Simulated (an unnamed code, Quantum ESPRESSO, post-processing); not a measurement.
# H-CC-Cl chair, 1 layer in a field-effect set-up, part 5 of 8

How rigid are the bands of H-CC-Cl chair, 1 layer under field-effect doping?

Quantum ESPRESSO 7.5; plane-wave DFT, PBE, GBRV ultrasoft pseudopotentials; geometry by the unnamed code with PAW datasets.

So far. Step 7 (Ground state: charge -0.0109 e against a gate): The run needed 19 iterations to bring the estimated error under 1e-07 Ry. Step 8 (Density by pp.x): The density integrates to 16.011 electrons, as the 16.01 of the input ask.

## 11. SCF with pw.x: charge -0.0327 e against a gate

g2.in

```
&control
  prefix = 'g2'
  outdir = './out'
  pseudo_dir = './pseudo'
  calculation = 'scf'
  tprnfor = .true.
  tefield = .true.
  dipfield = .true.
  gate = .true.
/
&system
  ibrav = 0
  nat = 4
  ntyp = 3
  ecutwfc = 40
  ecutrho = 200
  occupations = 'smearing'
  smearing = 'fd'
  degauss = 0.004
  edir = 3
  emaxpos = 0.216737
  eopreg = 0.01
  eamp = 0.0
  zgate = 0.228737
  block = .true.
  block_1 = 0.149862
  block_2 = 0.307611
  block_height = 2.0
  tot_charge = -0.0327
  nbnd = 14
/
&electrons
  conv_thr = 1e-07
  mixing_beta = 0.4
  electron_maxstep = 120
  mixing_mode = 'local-TF'
  startingpot = 'file'
/
ATOMIC_SPECIES
  Cl  35.4500  cl_pbe_v1.4.uspp.F.UPF
  C   12.0110  c_pbe_v1.2.uspp.F.UPF
  H   1.0080  h_pbe_v1.4.uspp.F.UPF
CELL_PARAMETERS angstrom
  2.75991045959236 0.00000000000000 0.00000000000000
  -1.37995522979618 2.39015257017737 0.00000000000000
  0.00000000000000 0.00000000000000 25.35666666670000
ATOMIC_POSITIONS crystal
  Cl  0.666666666667 0.333333333333 0.434681394314
  C   0.666666666667 0.333333333333 0.504222387655
  C   0.333333333333 0.666666666667 0.522752951209
  H   0.333333333333 0.666666666667 0.566343792722
K_POINTS automatic
  18 18 1 0 0 0
```

Run with:

```
$ cp -r out/g1.save out/g2.save
$ OMP_NUM_THREADS=1 mpirun -n 4 pw.x -nk 4 -in g2.in > g2.out
```

What it wrote:

```text
[banner, memory and clock lines left out]
Program PWSCF v.7.5 starts
[...]
Message from routine setup:
[...]
number of electrons       =        16.03
     number of Kohn-Sham states=           14
     kinetic-energy cutoff     =      40.0000  Ry
     charge density cutoff     =     200.0000  Ry
[...]
number of k points=    37  Fermi-Dirac smearing, width (Ry)=  0.0040
[...]
Dense  grid:    54065 G-vectors     FFT dimensions: (  24,  24, 216)
[...]
The initial density is read from file :
[...]
negative rho (up, down):  1.482E-02 0.000E+00
[...]
Starting wfcs are   13 randomized atomic wfcs +    1 random wfcs
[...]
negative rho (up, down):  1.562E-02 0.000E+00
[...]
estimated scf accuracy    <       0.01816239 Ry
[...]
negative rho (up, down):  1.846E-02 0.000E+00
[...]
estimated scf accuracy    <       0.00989640 Ry
[...]
negative rho (up, down):  1.923E-02 0.000E+00
[...]
estimated scf accuracy    <       0.00066377 Ry
[...]
negative rho (up, down):  1.913E-02 0.000E+00
[...]
estimated scf accuracy    <       0.00028801 Ry
[...]
negative rho (up, down):  1.826E-02 0.000E+00
[...]
estimated scf accuracy    <       0.00027296 Ry
[...]
negative rho (up, down):  1.825E-02 0.000E+00
[...]
estimated scf accuracy    <       0.00021704 Ry
[...]
negative rho (up, down):  1.750E-02 0.000E+00
[...]
estimated scf accuracy    <       0.00020130 Ry
[...]
negative rho (up, down):  1.700E-02 0.000E+00
[...]
estimated scf accuracy    <       0.00013132 Ry
[...]
negative rho (up, down):  1.639E-02 0.000E+00
[...]
estimated scf accuracy    <       0.00014076 Ry
[...]
negative rho (up, down):  1.604E-02 0.000E+00
[...]
estimated scf accuracy    <       0.00015672 Ry
[...]
negative rho (up, down):  1.528E-02 0.000E+00
[...]
estimated scf accuracy    <       0.00002333 Ry
[...]
negative rho (up, down):  1.523E-02 0.000E+00
[...]
estimated scf accuracy    <       0.00002887 Ry
[...]
negative rho (up, down):  1.485E-02 0.000E+00
[...]
estimated scf accuracy    <       0.00001652 Ry
[...]
negative rho (up, down):  1.481E-02 0.000E+00
[...]
estimated scf accuracy    <       0.00000844 Ry
[...]
negative rho (up, down):  1.479E-02 0.000E+00
[...]
estimated scf accuracy    <       0.00000046 Ry
[...]
negative rho (up, down):  1.479E-02 0.000E+00
[...]
estimated scf accuracy    <       0.00000026 Ry
[...]
negative rho (up, down):  1.479E-02 0.000E+00
[...]
Total length         47.4380 bohr
[...]
estimated scf accuracy    <       0.00000026 Ry
[...]
negative rho (up, down):  1.478E-02 0.000E+00
[...]
Computed dipole along edir(3) :
[...]
Dipole               -0.2022 Ry au,         -0.5140 Debye
        Dipole field         -0.0023 Ry au,
        Potential amp.        0.2136 Ry
        Total length         47.4380 bohr
[...]
the Fermi energy is     1.0433 ev
!    total energy              =     -59.53786651 Ry
     estimated scf accuracy    <       0.00000002 Ry
     smearing contrib. (-TS)   =      -0.00017556 Ry
     internal energy E=F+TS    =     -59.53769094 Ry
[...]
one-electron contribution =    -756.13265308 Ry
     hartree contribution      =     382.10102384 Ry
     xc contribution           =     -17.34318305 Ry
     ewald contribution        =     334.33716652 Ry
     electric field correction =       0.00045527 Ry
     gate field correction     =      -2.50050045 Ry
     convergence has been achieved in  18 iterations
     negative rho (up, down):  1.478E-02 0.000E+00
[...]
Total force =     0.015114     Total SCF correction =     0.000516
[...]
```

This step gave:

* Fermi energy: 1.043 eV

## 12. Density by pp.x

g2.rho.in

```
&inputpp
  prefix = 'g2'
  outdir = './out'
  filplot = 'g2.rho.dat'
  plot_num = 0
/
```

Run with:

```
$ OMP_NUM_THREADS=1 mpirun -n 4 pp.x -in g2.rho.in > g2.rho.out
```

This step gave:

| Quantity | Value |
| --- | --- |
| electrons by integration | 16.03 e |

## 13. Potential by pp.x

plot_num = 11 writes the bare and Hartree potential. It leaves out exchange and correlation, which fade slowly, so it flattens close to the surface.

g2.pot.in

```
&inputpp
  prefix = 'g2'
  outdir = './out'
  filplot = 'g2.pot.dat'
  plot_num = 11
/
```

Run with:

```
$ OMP_NUM_THREADS=1 mpirun -n 4 pp.x -in g2.pot.in > g2.pot.out
```

## 14. Bands along a path: charge -0.0327 e against a gate

g2.bands.in

```
&control
  prefix = 'g2.bands'
  outdir = './out'
  pseudo_dir = './pseudo'
  calculation = 'bands'
  tefield = .true.
  dipfield = .true.
  gate = .true.
/
&system
  ibrav = 0
  nat = 4
  ntyp = 3
  ecutwfc = 40
  ecutrho = 200
  occupations = 'smearing'
  smearing = 'fd'
  degauss = 0.004
  edir = 3
  emaxpos = 0.216737
  eopreg = 0.01
  eamp = 0.0
  zgate = 0.228737
  block = .true.
  block_1 = 0.149862
  block_2 = 0.307611
  block_height = 2.0
  tot_charge = -0.0327
  nbnd = 14
/
&electrons
  conv_thr = 1e-07
  mixing_beta = 0.4
  electron_maxstep = 120
  mixing_mode = 'local-TF'
/
ATOMIC_SPECIES
  Cl  35.4500  cl_pbe_v1.4.uspp.F.UPF
  C   12.0110  c_pbe_v1.2.uspp.F.UPF
  H   1.0080  h_pbe_v1.4.uspp.F.UPF
CELL_PARAMETERS angstrom
  2.75991045959236 0.00000000000000 0.00000000000000
  -1.37995522979618 2.39015257017737 0.00000000000000
  0.00000000000000 0.00000000000000 25.35666666670000
ATOMIC_POSITIONS crystal
  Cl  0.666666666667 0.333333333333 0.434681394314
  C   0.666666666667 0.333333333333 0.504222387655
  C   0.333333333333 0.666666666667 0.522752951209
  H   0.333333333333 0.666666666667 0.566343792722
K_POINTS crystal_b
4
  0.0000000000 0.0000000000 0.0000000000 14
  0.5000000000 0.0000000000 0.0000000000 14
  0.3333333333 0.3333333333 0.0000000000 14
  0.0000000000 0.0000000000 0.0000000000 1
```

Run with:

```
$ cp -r out/g2.save out/g2.bands.save
$ cp out/g2.xml out/g2.bands.xml
$ OMP_NUM_THREADS=1 mpirun -n 4 pw.x -nk 4 -in g2.bands.in > g2.bands.out
```

What it wrote:

```text
[banner, memory and clock lines left out]
Program PWSCF v.7.5 starts
[citation notice left out]

[...]
Message from routine setup:
[...]
bravais-lattice index     =            0
     lattice parameter (alat)  =       5.2155  a.u.
     unit-cell volume          =    1128.7802 (a.u.)^3
     number of atoms/cell      =            4
     number of atomic types    =            3
     number of electrons       =        16.03
     number of Kohn-Sham states=           14
     kinetic-energy cutoff     =      40.0000  Ry
     charge density cutoff     =     200.0000  Ry
     Exchange-correlation=  SLA  PW   PBX  PBC
                           (   1   4   3   4   0   0   0)

[...]
PseudoPot. # 1 for Cl read from file:
     ./pseudo/cl_pbe_v1.4.uspp.F.UPF
     Pseudo is Ultrasoft + core correction, Zval =  7.0
     Generated by new atomic code, or converted to UPF format
     Using radial grid of  909 points,  6 beta functions with:
                l(1) =   0
                l(2) =   0
                l(3) =   1
                l(4) =   1
                l(5) =   2
                l(6) =   2
     Q(r) pseudized with  8 coefficients,  rinner =    1.300   1.300   1.300
                                                       1.300   1.300

     PseudoPot. # 2 for C  read from file:
     ./pseudo/c_pbe_v1.2.uspp.F.UPF
     Pseudo is Ultrasoft + core correction, Zval =  4.0
     Generated by new atomic code, or converted to UPF format
     Using radial grid of  721 points,  4 beta functions with:
                l(1) =   0
                l(2) =   0
                l(3) =   1
                l(4) =   1
     Q(r) pseudized with  8 coefficients,  rinner =    1.100   1.100   1.100

     PseudoPot. # 3 for H  read from file:
     ./pseudo/h_pbe_v1.4.uspp.F.UPF
     Pseudo is Ultrasoft, Zval =  1.0
     Generated by new atomic code, or converted to UPF format
     Using radial grid of  615 points,  2 beta functions with:
                l(1) =   0
                l(2) =   0
     Q(r) pseudized with  8 coefficients,  rinner =    0.700

     atomic species   valence    mass     pseudopotential
     Cl                7.00    35.45000     Cl( 1.00)
     C                 4.00    12.01100     C ( 1.00)
     H                 1.00     1.00800     H ( 1.00)

      6 Sym. Ops. (no inversion) found

                                    s                        frac. trans.

      isym =  1     identity

 cryst.   s( 1) = (     1          0          0      )
                  (     0          1          0      )
                  (     0          0          1      )

 cart.    s( 1) = (  1.0000000  0.0000000  0.0000000 )
                  (  0.0000000  1.0000000  0.0000000 )
                  (  0.0000000  0.0000000  1.0000000 )

      isym =  2     120 deg rotation - cryst. axis [0,0,1]

 cryst.   s( 2) = (     0          1          0      )
                  (    -1         -1          0      )
                  (     0          0          1      )

 cart.    s( 2) = ( -0.5000000 -0.8660254  0.0000000 )
                  (  0.8660254 -0.5000000  0.0000000 )
                  (  0.0000000  0.0000000  1.0000000 )

      isym =  3     120 deg rotation - cryst. axis [0,0,-1]

 cryst.   s( 3) = (    -1         -1          0      )
                  (     1          0          0      )
                  (     0          0          1      )

 cart.    s( 3) = ( -0.5000000  0.8660254  0.0000000 )
                  ( -0.8660254 -0.5000000  0.0000000 )
                  (  0.0000000  0.0000000  1.0000000 )

      isym =  4     inv. 180 deg rotation - cart. axis [1,0,0]

 cryst.   s( 4) = (    -1          0          0      )
                  (     1          1          0      )
                  (     0          0          1      )

 cart.    s( 4) = ( -1.0000000  0.0000000  0.0000000 )
                  (  0.0000000  1.0000000  0.0000000 )
                  (  0.0000000  0.0000000  1.0000000 )

      isym =  5     inv. 180 deg rotation - cryst. axis [0,1,0]

 cryst.   s( 5) = (     1          1          0      )
                  (     0         -1          0      )
                  (     0          0          1      )

 cart.    s( 5) = (  0.5000000  0.8660254  0.0000000 )
                  (  0.8660254 -0.5000000  0.0000000 )
                  (  0.0000000  0.0000000  1.0000000 )

      isym =  6     inv. 180 deg rotation - cryst. axis [1,1,0]

 cryst.   s( 6) = (     0         -1          0      )
                  (    -1          0          0      )
                  (     0          0          1      )

 cart.    s( 6) = (  0.5000000 -0.8660254  0.0000000 )
                  ( -0.8660254 -0.5000000  0.0000000 )
                  (  0.0000000  0.0000000  1.0000000 )

[...]
number of k points=    43  Fermi-Dirac smearing, width (Ry)=  0.0040
[...]
Dense  grid:    54065 G-vectors     FFT dimensions: (  24,  24, 216)

     Smooth grid:    38725 G-vectors     FFT dimensions: (  24,  24, 200)

     Adding charged plate to compensate the charge of the system - add_gatefield
     see PRB 89, 245406 (2014), works only for 2D systems perpendicular to z
                                i.e. 3rd lattice vector is (0,0,c)

        prefactor of the potential in [Ha a.u.]:    -0.008722
               position of the gate within cell:     0.22874
         ion-gate + gate-gate contribution to the total energy:    -2.500500
                         gate-gate contribution:     0.002278

        Adding potential to prevent charge spilling into region of the gate
        Potential is linearly increased and decreased within the first/last eopreg of block_size
        block_size =  0.15775 in units of unit cell length
        block_height =  2.00000 in Ry

     The potential is recalculated from file :
     ./out/g2.bands.save/charge-density

     negative rho (up, down):  1.478E-02 0.000E+00

     Adding external electric field

     Computed dipole along edir(3) :
        Elec. dipole         -2.0499 Ry au,         -5.2102 Debye
        Ion. dipole          -2.0521 Ry au,         -5.2160 Debye
        Dipole               -0.2022 Ry au,         -0.5140 Debye
        Dipole field         -0.0023 Ry au,

        Potential amp.        0.2136 Ry
        Total length         47.4380 bohr

     Starting wfcs are   13 randomized atomic wfcs +    1 random wfcs

     Band Structure Calculation
     Davidson diagonalization with overlap

     Computing kpt #:     1  of    11 on this pool

     Computing kpt #:     2  of    11 on this pool

     Computing kpt #:     3  of    11 on this pool

     Computing kpt #:     4  of    11 on this pool

     Computing kpt #:     5  of    11 on this pool

     Computing kpt #:     6  of    11 on this pool

     Computing kpt #:     7  of    11 on this pool

     Computing kpt #:     8  of    11 on this pool

     Computing kpt #:     9  of    11 on this pool

     Computing kpt #:    10  of    11 on this pool

     Computing kpt #:    11  of    11 on this pool

     ethr =  6.24E-10,  avg # of iterations = 66.7

     End of band structure calculation

          k = 0.0000 0.0000 0.0000 (  4789 PWs)   bands (ev):

   -20.4634 -17.1555 -10.9372  -5.9345  -4.0948  -4.0948   0.0259   0.0259
     0.9438   1.9937   2.5689   3.1024   3.2724   4.0703

          k = 0.0357 0.0206 0.0000 (  4779 PWs)   bands (ev):

   -20.4401 -17.1334 -10.9188  -5.9314  -4.2318  -4.1411  -0.0956   0.0049
     0.9747   2.0236   2.5986   3.1329   3.3606   4.0798

[...]
```

This step gave:

| Item | Value |
| --- | --- |
| valence top, on the run's zero | 0.02592 eV |
| conduction bottom, on the run's zero | 0.9438 eV |
| gap by band count | 0.9179 eV |

Band numbers count within the set of bands kept for display. Electronic bands along the path, in eV, zero at the Fermi level; # counts the bands kept:

```tsv
point	#2	#3	#4	#5	#6	#7	#8	#9
Γ	-5.14	-5.14	-1.02	-1.02	-0.10	0.95	1.53	2.06
halfway	-7.01	-6.58	-4.50	-1.86	1.26	1.36	2.44	3.04
M	-7.97	-7.58	-6.71	-2.59	1.53	2.08	4.26	5.30
halfway	-8.77	-7.75	-6.67	-4.14	2.31	3.79	4.32	5.29
K	-8.86	-7.63	-6.35	-5.77	2.65	3.85	5.74	6.93
halfway	-7.92	-6.88	-4.78	-2.78	1.62	1.87	3.47	3.81
Γ	-5.14	-5.14	-1.02	-1.02	-0.10	0.95	1.53	2.06
```

An edge by band count lies at the Fermi level or within reach of the smearing, so that band is partly filled.

Along this path the valence top lies at Γ and the conduction bottom at Γ.

## 15. Induced charge

The planar mean oscillates, so the rows of the table below give means over windows of 0.5 Å about each position, cut where the curve ends. Its maxima inside the range that stand out by 2 % of the span (Å: e/Å³): 10.21: 0.00409, 11.50: 5.4e-5, 12.80: 0.00200, 13.73: 2.5e-4, 16.08: 9.3e-4. Its minima: 11.15: -4.3e-4, 11.97: -9.7e-4, 13.27: -0.00212, 14.44: -0.00203.

The planar mean by z; means over each step:

```tsv
z (Å)	planar mean (e/Å³)
6.0	-1.2e-7
6.5	-4.8e-7
7.0	-1.7e-6
7.5	1.8e-6
8.0	6.8e-5
8.5	2.7e-4
9.0	7.4e-4
9.5	0.00186
10.0	0.00358
10.5	0.00286
11.0	3.7e-5
11.5	-1.5e-4
12.0	-8.1e-4
12.5	7.6e-4
13.0	3.1e-5
13.5	-7.3e-4
14.0	-5.9e-4
14.5	-0.00179
15.0	-5.4e-4
15.5	6.0e-4
16.0	9.1e-4
16.5	8.4e-4
17.0	6.6e-4
17.5	4.7e-4
18.0	3.2e-4
18.5	2.0e-4
19.0	1.3e-4
19.5	7.7e-5
20.0	4.5e-5
20.5	2.6e-5
21.0	1.5e-5
21.5	7.9e-6
22.0	4.3e-6
22.5	2.3e-6
23.0	1.2e-6
23.5	6.6e-7
24.0	3.5e-7
```

The running integral, electrons below z by z:

```tsv
z (Å)	running integral, electrons below z (e/Å²)
6	-1.4e-8
7	-7.0e-7
8	1.3e-5
9	3.5e-4
10	0.00249
11	0.00477
12	0.00437
13	0.00492
14	0.00420
15	0.00281
16	0.00338
17	0.00419
18	0.00465
19	0.00485
20	0.00492
21	0.00495
22	0.00495
23	0.00496
24	0.00496
25	0.00496
```

## 16. Ground state: charge -0.0654 e against a gate

g3.in, as its differences from the input of step 11:

```diff
@@ -1,3 +1,3 @@
 &control
-  prefix = 'g2'
+  prefix = 'g3'
   outdir = './out'
@@ -28,3 +28,3 @@
   block_height = 2.0
-  tot_charge = -0.0327
+  tot_charge = -0.0654
   nbnd = 14
```

Run with:

```
$ cp -r out/g2.save out/g3.save
$ OMP_NUM_THREADS=1 mpirun -n 4 pw.x -nk 4 -in g3.in > g3.out
```

What it wrote:

```text
[banner, memory and clock lines left out]
Program PWSCF v.7.5 starts
[...]
Message from routine setup:
[...]
number of electrons       =        16.07
     number of Kohn-Sham states=           14
     kinetic-energy cutoff     =      40.0000  Ry
     charge density cutoff     =     200.0000  Ry
[...]
number of k points=    37  Fermi-Dirac smearing, width (Ry)=  0.0040
[...]
Dense  grid:    54065 G-vectors     FFT dimensions: (  24,  24, 216)
[...]
The initial density is read from file :
[...]
negative rho (up, down):  1.481E-02 0.000E+00
[...]
Starting wfcs are   13 randomized atomic wfcs +    1 random wfcs
[...]
negative rho (up, down):  1.688E-02 0.000E+00
[...]
estimated scf accuracy    <       0.06531501 Ry
[...]
negative rho (up, down):  2.228E-02 0.000E+00
[...]
estimated scf accuracy    <       0.03603667 Ry
[...]
negative rho (up, down):  2.105E-02 0.000E+00
[...]
estimated scf accuracy    <       0.00142757 Ry
[...]
negative rho (up, down):  1.977E-02 0.000E+00
[...]
estimated scf accuracy    <       0.00074416 Ry
[...]
negative rho (up, down):  1.977E-02 0.000E+00
[...]
estimated scf accuracy    <       0.00053675 Ry
[...]
negative rho (up, down):  1.896E-02 0.000E+00
[...]
estimated scf accuracy    <       0.00056650 Ry
[...]
negative rho (up, down):  1.827E-02 0.000E+00
[...]
estimated scf accuracy    <       0.00030569 Ry
[...]
negative rho (up, down):  1.708E-02 0.000E+00
[...]
estimated scf accuracy    <       0.00015822 Ry
[...]
negative rho (up, down):  1.623E-02 0.000E+00
[...]
estimated scf accuracy    <       0.00007860 Ry
[...]
negative rho (up, down):  1.591E-02 0.000E+00
[...]
estimated scf accuracy    <       0.00012709 Ry
[...]
negative rho (up, down):  1.552E-02 0.000E+00
[...]
estimated scf accuracy    <       0.00001683 Ry
[...]
negative rho (up, down):  1.503E-02 0.000E+00
[...]
estimated scf accuracy    <       0.00000692 Ry
[...]
negative rho (up, down):  1.480E-02 0.000E+00
[...]
estimated scf accuracy    <       0.00000266 Ry
[...]
negative rho (up, down):  1.480E-02 0.000E+00
[...]
estimated scf accuracy    <       0.00000063 Ry
[...]
negative rho (up, down):  1.479E-02 0.000E+00
[...]
estimated scf accuracy    <       0.00000038 Ry
[...]
negative rho (up, down):  1.476E-02 0.000E+00
[...]
Total length         47.4380 bohr
[...]
estimated scf accuracy    <       0.00000026 Ry
[...]
negative rho (up, down):  1.476E-02 0.000E+00
[...]
Computed dipole along edir(3) :
[...]
Dipole               -0.4597 Ry au,         -1.1684 Debye
        Dipole field         -0.0051 Ry au,
        Potential amp.        0.4855 Ry
        Total length         47.4380 bohr
[...]
the Fermi energy is     1.2668 ev
!    total energy              =     -61.75251150 Ry
     estimated scf accuracy    <       0.00000004 Ry
     smearing contrib. (-TS)   =      -0.00022771 Ry
     internal energy E=F+TS    =     -61.75228378 Ry
[...]
one-electron contribution =    -756.78500340 Ry
     hartree contribution      =     383.04156268 Ry
     xc contribution           =     -17.35647182 Ry
     ewald contribution        =     334.33716652 Ry
     electric field correction =       0.00235234 Ry
     gate field correction     =      -4.99189010 Ry
     convergence has been achieved in  17 iterations
     negative rho (up, down):  1.476E-02 0.000E+00
[...]
Total force =     0.025522     Total SCF correction =     0.000513
[...]
```

Numbers from this step:

* Fermi energy: 1.267 eV

## 17. Density by pp.x

g3.rho.in

```
&inputpp
  prefix = 'g3'
  outdir = './out'
  filplot = 'g3.rho.dat'
  plot_num = 0
/
```

Run with:

```
$ OMP_NUM_THREADS=1 mpirun -n 4 pp.x -in g3.rho.in > g3.rho.out
```

This step gave:

* electrons by integration: 16.07 e

(Continued in part 6 of 8.)

[Logs are printed without paths, hosts, clocks, repeated set-up lines and the standing remarks that a program may print on its own settings, such as how far it seeks lower states.]

[Hosts, paths, dates, database ids (printed as entryN), source tags and the programs' standing remarks are cut or masked in the printed files.]

[Maps of the electrostatic potential energy from the unnamed code leave out the sawtooth potential of an applied field or a dipole correction, so their vacuum need not be flat; planar profiles and work functions include it.]
